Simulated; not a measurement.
Method: DFT PBE, scalar-relativistic, plane waves, PAW. All cells share a 420 eV cutoff and Γ-centred k meshes spaced about 0.3 Å⁻¹ or finer (0.25 for metals, 2π included). No spin polarisation.

Relaxed structures of Be2WN3, with energies over the first row. Coordination counts N atoms around Be and W (those within 1.25 times the shortest such distance or 1.15 times the sum of covalent radii; a plus sign parts nearer from farther groups; a slash parts the counts of unlike sites).

```csv
#,form,sites,V (Å³/atom),coordination,ΔE (meV/atom)
1,R-3m,"Be 6c; W 3b; N 3a, 6c",8.8,"Be 4, W 6",0
2,Pm,"Be 1b, 1a; W 1b; N 1b, 1a, 1a",9.5,"Be 3/3+1, W 5",117
```

A further structure, relaxed alike:

```cif
data_structure
_symmetry_space_group_name_H-M 'P2/m'
_symmetry_Int_Tables_number 10
_cell_length_a 4.3772
_cell_length_b 2.9038
_cell_length_c 4.6146
_cell_angle_alpha 90.000
_cell_angle_beta 115.633
_cell_angle_gamma 90.000
_cell_volume 52.88
loop_
_atom_site_label
_atom_site_type_symbol
_atom_site_symmetry_multiplicity
_atom_site_Wyckoff_symbol
_atom_site_fract_x
_atom_site_fract_y
_atom_site_fract_z
_atom_site_occupancy
Be1 Be 2 n 0.93467 0.50000 0.22366 1
W1 W 1 g 0.50000 0.00000 0.50000 1
N1 N 2 n 0.31536 0.50000 0.16371 1
N2 N 1 c 0.00000 0.00000 0.50000 1
```

Problem. Where does it fall in the ranking, and at what energy?

Solution. It is the highest, 164 meV/atom above row 1, with space group P2/m (No. 10) and 8.8 Å³/atom. Counting N atoms around Be and W, this cell has Be 1+3, W 6 and row 1 has Be 4, W 6. Be has 1 N at 1.64 Å, 3 N at 1.80–1.87 Å, 2 Be at 2.36–2.37 Å, 1 N at 2.60 Å and 2 W at 2.67 Å; W has 4 N at 2.02 Å, 2 N at 2.19 Å, 4 Be at 2.67 Å and 2 W at 2.90 Å; N on a site of symmetry m has 1 Be at 1.64 Å, 1 Be at 1.80 Å and 2 W at 2.02 Å; around N on a site of symmetry 2/m lie 4 Be at 1.87 Å and 2 W at 2.19 Å.

Spin–orbit coupling, which can matter for W, is left out. With atoms moved at random, row 1 came back. Row 2 and the further cell had no clear such test and can be saddle points.

Wall time of the runs, where recorded: PBE cell relaxation (3 runs, 6 atoms), 3.7 to 6.2 min each on one thread; PBE phonon run, 24 min on 3 threads. They ran on Intel Xeon at 2.5 GHz (Skylake/Cascade Lake). Launch command of the longest: `dft run input.yaml --threads 3 --pin off --max-ram 7680MiB --backend cpu --events-out ev --progress --plain --runs-dir out`. The times give a sense of scale, and aren't a controlled comparison. The hosts were shared, so the times are rough. The program was a development build.
